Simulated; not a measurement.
Input

```yaml
crystal:
  lattice:
    - [4.5102744101, 0.0, 0.0]
    - [0.0, 4.5102744101, 0.0]
    - [0.0, 0.0, 4.5102744101]
  atoms:
    - { symbol: Co, position: [1.0, 1.0, 0.0], spin: 1.774 }
    - { symbol: Co, position: [0.5, 0.5, 0.5], spin: 1.774 }
    - { symbol: Co, position: [0.25, 0.0, 0.5], spin: 1.835 }
    - { symbol: Co, position: [0.75, 0.0, 0.5], spin: 1.835 }
    - { symbol: Co, position: [0.5, 0.25, 1.0], spin: 1.835 }
    - { symbol: Co, position: [0.5, 0.75, 0.0], spin: 1.835 }
    - { symbol: Co, position: [0.0, 0.5, 0.25], spin: 1.835 }
    - { symbol: Co, position: [0.0, 0.5, 0.75], spin: 1.835 }
hamiltonian:
  xc: rpbe
  pseudopotentials:
    kind: paw
    paw:
      Co: "pseudopotentials/Co.paw"
basis:
  ecutwfc: 420
  fft_grid_basis: typed
kpoints:
  mp_grid: { grid: [8, 8, 8], shift: [0, 0, 0] }
magnetization:
  spin_polarized: true
scf:
  occupations: { method: fermi_dirac, width: 0.05 }
```

Output

```
Engine: dft, aarch64-unknown-linux-gnu
Pseudopotentials: kind: paw
Pseudopotential: Co, paw, valence charge 17, recommended cutoff 420 eV (normal) 
Functional definition: RPBE
  parameter kappa = 0.804
  parameter beta = 0.06672455060314922
  exchange = rpbe_x(kappa = kappa, mu = beta*pi^2/3)
  correlation = pbe_c(beta = beta)
Crystal: 8 atoms, lattice volume = 91.751 Å³
Basis set: ecut = 420 eV, 1791 PW (Γ)
Bands: 91, of which v1, the nominal top of the filled ones, is band 68 counted from 1 (67 counted from 0)
Symmetry: 48 space group operations
Space group: Pm-3n (ITA 223), of the structure as read, at distance tolerance 4.5e-5 Å
Magnetic group: BNS 223.104 (UNI 1606), of the structure as read, at distance tolerance 4.5e-5 Å
k-points: 35 of 512
Non-local potential: Co, projectors of the file, l = 0: 3, l = 1: 2, l = 2: 3, l = 3: 1
PAW form: soft (Blöchl's): semilocal exchange-correlation on the pseudo side does not see the compensation charge
PAW frozen core: Co, regenerated for the run's functional, and the local potential with it (the file was generated under x = pbe(κ = 0.804, μ = 0.2195149727645171), c = pbe(β = 0.06672455060314922))
PAW one-centre angular grid: Co, 590 points (default); XC on 64 Gauss nodes
Initial density: superposition of atomic densities (chi_scale 0.1, normalization cell)
Starting moments: Σ|m| = 14.558 μB on 8 of 8 sites
Initial wavefunctions: pseudopotential atomic-orbital guess
Functional: x = rpbe, c = pbe(β = 0.06672455060314922)
SCF iter   1: F=—  HF=-41044.375146 eV  |F-HF|=—  |Δ(HF+E_count)|=         —  Δρ=1.11e-1 (↑9.88e-3 ↓1.11e-1)  dr2=6.34e0  dr2_m=2.77e0  M=15.251 μB ∫|m|=15.793 μB  β_m=0.30  ethr=3.10e-3  ⟨swp⟩=5.3  Hψ=20117  notcnv=0  defer=112
Mixer restart at iter 1: flushing history
spin=Collinear: Kerker preconditioning applied to the charge; magnetization (m = ρ↑ − ρ↓) channel mixes plain (no charge-response kernel on spin).
SCF iter   2: F=—  HF=-41042.806745 eV  |F-HF|=—  |Δ(HF+E_count)|=    1.57e0  Δρ=5.31e-2 (↑3.24e-2 ↓5.31e-2)  dr2=5.02e-1  dr2_m=1.47e0  M=15.027 μB ∫|m|=15.774 μB  β_m=0.43  ethr=3.10e-3  ⟨swp⟩=2.0  Hψ=9078  notcnv=0  defer=607
SCF iter   3: F=—  HF=-41045.797060 eV  |F-HF|=—  |Δ(HF+E_count)|=    2.99e0  Δρ=1.79e-2 (↑1.79e-2 ↓1.08e-2)  dr2=8.33e-2  dr2_m=1.45e-1  M=14.457 μB ∫|m|=15.516 μB  β_m=0.54  ethr=3.69e-4  ⟨swp⟩=2.2  Hψ=9692  notcnv=0  defer=607
SCF iter   4: F=—  HF=-41047.273171 eV  |F-HF|=—  |Δ(HF+E_count)|=    1.48e0  Δρ=1.27e-2 (↑8.79e-3 ↓1.27e-2)  dr2=2.41e-1  dr2_m=1.48e-2  M=13.913 μB ∫|m|=15.209 μB  β_m=0.77  ethr=6.13e-5  ⟨swp⟩=2.1  Hψ=11415  notcnv=0  defer=608
SCF iter   5: F=—  HF=-41047.637453 eV  |F-HF|=—  |Δ(HF+E_count)|=   3.64e-1  Δρ=4.62e-3 (↑4.62e-3 ↓1.65e-3)  dr2=1.82e-2  dr2_m=5.52e-3  M=13.691 μB ∫|m|=15.097 μB  β_m=0.88  ethr=6.13e-5  ⟨swp⟩=2.0  Hψ=12374  notcnv=0  defer=632
SCF iter   6: F=—  HF=-41047.655049 eV  |F-HF|=—  |Δ(HF+E_count)|=   1.76e-2  Δρ=2.60e-3 (↑7.48e-4 ↓2.60e-3)  dr2=2.97e-3  dr2_m=1.30e-3  M=13.641 μB ∫|m|=15.102 μB  β_m=0.94  ethr=1.34e-5  ⟨swp⟩=2.4  Hψ=11357  notcnv=0  defer=646
SCF iter   7: F=—  HF=-41047.657740 eV  |F-HF|=—  |Δ(HF+E_count)|=   2.69e-3  Δρ=1.58e-3 (↑1.17e-3 ↓1.58e-3)  dr2=3.41e-3  dr2_m=2.65e-4  M=13.657 μB ∫|m|=15.122 μB  β_m=0.64  ethr=2.19e-6  ⟨swp⟩=2.0  Hψ=11692  notcnv=0  defer=644
SCF iter   8: F=—  HF=-41047.657379 eV  |F-HF|=—  |Δ(HF+E_count)|=   3.61e-4  Δρ=6.54e-4 (↑6.54e-4 ↓5.52e-4)  dr2=1.10e-4  dr2_m=2.68e-4  M=13.657 μB ∫|m|=15.121 μB  β_m=0.82  ethr=2.19e-6  ⟨swp⟩=2.0  Hψ=8361  notcnv=0  defer=632
SCF iter   9: F=—  HF=-41047.657418 eV  |F-HF|=—  |Δ(HF+E_count)|=   3.83e-5  Δρ=1.49e-4 (↑1.40e-4 ↓1.49e-4)  dr2=2.70e-6  dr2_m=1.58e-5  M=13.655 μB ∫|m|=15.119 μB  β_m=0.86  ethr=8.07e-8  ⟨swp⟩=2.1  Hψ=11026  notcnv=0  defer=632
SCF iter  10: F=—  HF=-41047.657423 eV  |F-HF|=—  |Δ(HF+E_count)|=   5.12e-6  Δρ=1.04e-4 (↑4.09e-5 ↓1.04e-4)  dr2=4.87e-6  dr2_m=3.42e-6  M=13.656 μB ∫|m|=15.120 μB  β_m=0.93  ethr=1.99e-9  ⟨swp⟩=2.2  Hψ=9618  notcnv=0  defer=632
SCF iter  11: F=—  HF=-41047.657424 eV  |F-HF|=—  |Δ(HF+E_count)|=   1.46e-6  Δρ=3.46e-5 (↑1.98e-5 ↓3.46e-5)  dr2=1.16e-6  dr2_m=3.02e-7  M=13.656 μB ∫|m|=15.120 μB  β_m=0.97  ethr=1.99e-9  ⟨swp⟩=2.0  Hψ=10734  notcnv=0  defer=632
SCF iter  12: F=—  HF=-41047.657424 eV  |F-HF|=—  |Δ(HF+E_count)|=   7.31e-8  Δρ=1.25e-5 (↑5.39e-6 ↓1.25e-5)  dr2=1.46e-7  dr2_m=2.84e-8  M=13.656 μB ∫|m|=15.120 μB  β_m=0.93  ethr=8.52e-10  ⟨swp⟩=2.1  Hψ=8137  notcnv=0  defer=632
SCF iter  13: F=—  HF=-41047.657424 eV  |F-HF|=—  |Δ(HF+E_count)|=   1.24e-8  Δρ=9.03e-6 (↑2.33e-6 ↓9.03e-6)  dr2=7.99e-8  dr2_m=1.05e-8  M=13.656 μB ∫|m|=15.120 μB  β_m=0.97  ethr=1.08e-10  ⟨swp⟩=2.0  Hψ=8215  notcnv=0  defer=632
SCF iter  14: F=-41047.657424 eV  HF=-41047.657424 eV  |F-HF|=9.80e-9  |Δ(HF+E_count)|=  2.47e-10  Δρ=2.86e-6 (↑1.05e-6 ↓2.86e-6)  dr2=1.06e-8  dr2_m=9.26e-10  M=13.656 μB ∫|m|=15.120 μB  ethr=5.87e-11  ⟨swp⟩=1.0  Hψ=14529  notcnv=0
SCF 1 converged in 14 iterations: F = -41047.657424 eV  dr2 = 1.06e-8
SCF converged after 14 iterations
Magnetization: 13.6563 μB (74.8282 up, 61.1718 down)
Absolute magnetization: 15.1242 μB (∫|ρ↑−ρ↓|, with the PAW one-centre terms)
Spin contamination: 0.2638 ħ² per cell (⟨S²⟩ above its minimum at these occupations)
Per-site moments (μB) at R_I (Å): [(1.7462772518746341, 1.0400445183728908), (1.7462772518746337, 1.0400445183728908), (1.7992633212481606, 0.9302440970831248), (1.7992633212481606, 0.9302440970831248), (1.7992633212481626, 0.9302440970831248), (1.7992633212481617, 0.9302440970831248), (1.79926332124816, 0.9302440970831248), (1.7992633212481604, 0.9302440970831248)]
Free energy (F): -41047.657424 eV
Harris-Foulkes:  -41047.657424 eV  (|F-HF|=9.80e-9)
Internal energy: -41047.578588 eV  (E = F + TS)
E sigma→0 (E₀):  -41047.618006 eV
Entropy (-TS):   -0.078836 eV (-9.854 meV/atom)
Fermi energy:    17.910013 eV
--- Per-component energies (eV) ---
  E_band       = -2096.065040
  E_kinetic    = 3616.372665
  E_local      = -23386.076215  (includes V_loc(G=0)·N_el)
  E_nonlocal   = 3634.339308
  E_hartree    = 9791.636957
  E_xc         = -1269.060061
  E_vxc        = -1634.639116  (∫ρ·V_xc dr)
  E_paw        = -12163.350283  (= ΣΔE_a)
  E_vpaw       = -3909.343994  (= ΣTr[D̂ρ^β])
  E_aug_tail   = 0.000907  (compensation charges beyond the density's cutoff)
  E_ewald      = -21271.071308
  E_core_change = -0.370558  (= ΣΔE_core)
  E_smearing   = -0.078836  (= −TS)
  E_closure    = 0.000000  (closes the sum)
  Σ components = -41047.657424   (vs F -41047.657424, Δ=0.00e0)
```

Launched by

```sh
dft run input.yaml --threads 4 --pin off --max-ram 8192MiB --backend cpu --events-out ev --progress --plain --runs-dir out
```

On 4 threads of Arm Neoverse V2 (shared host) this took about 15 s of wall time and 57 s of CPU time, with 0.78 GiB at the peak.
